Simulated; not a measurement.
The cell of ReI₄ is invented: species swapped into a database cell of SnI4 (P-43m, No. 215), with Re on the Sn sites. Lengths were set from tabulated atomic sizes, so they are only a guess.

```cif
data_structure
_symmetry_space_group_name_H-M 'P-43m'
_symmetry_Int_Tables_number 215
_cell_length_a 6.2486
_cell_length_b 6.2486
_cell_length_c 6.2486
_cell_angle_alpha 90.000
_cell_angle_beta 90.000
_cell_angle_gamma 90.000
_cell_volume 243.98
loop_
_atom_site_label
_atom_site_type_symbol
_atom_site_symmetry_multiplicity
_atom_site_Wyckoff_symbol
_atom_site_fract_x
_atom_site_fract_y
_atom_site_fract_z
_atom_site_occupancy
Re1 Re 1 a 0.00000 0.00000 0.00000 1
I1 I 4 e 0.24378 0.75622 0.75622 1
```

The calculation used DFT PBE, scalar-relativistic, plane waves, PAW. Cutoff 420 eV, Gaussian smearing, Γ-centred meshes. Cell and atoms relax first on a coarse mesh, the cell is then made exact in the group found at 0.06 to 0.08 Å, and last on a converged mesh; the steps can't lower the symmetry of their start. Collinear spin, starting moments Re 1.0 μB.

A guess keeps its type if space group and coordination stay and the shape of the cell changes little (axis ratios within about 15 %, angles within 6°); the volume may change.

Question: Does it keep its structure type, or change into something else?

Answer: It keeps its type. The symmetry stays P-43m (No. 215). The volume per atom grows by 20.2 %, from 48.8 to 58.6 Å³. The shortest distance goes from 2.64 Å (Re–I) to 2.54 Å (Re–I). Counting neighbours within 15 % of an atom's shortest distance, the start has I 1, Re 4 and the end I 1, Re 4.

The last run used collinear spin, a 6×6×6 mesh for its 5-atom cell and Gaussian smearing of 0.10 eV. Weakly bound directions are ill-defined at this level, which has no dispersion term. These runs have no spin–orbit coupling, which can matter for I and Re. Another magnetic order may lie lower. A structure relaxed within its symmetry needn't be a true minimum. Another cell of the same search, in Cmmm, lies 156 meV/atom lower, so this cell isn't the stable form at this level.

Time and hardware: 4 of the runs behind this (PBE cell relaxation; inputs of 5 atoms) took 42 s to 20 min of wall time each, on one thread of Intel Xeon Platinum 8375C (Ice Lake). Launch command: `dft run input.yaml --threads 1 --pin off --max-ram 2560MiB --backend cpu --events-out ev --progress --plain --runs-dir out`. The hosts were shared, and the program was a development build.
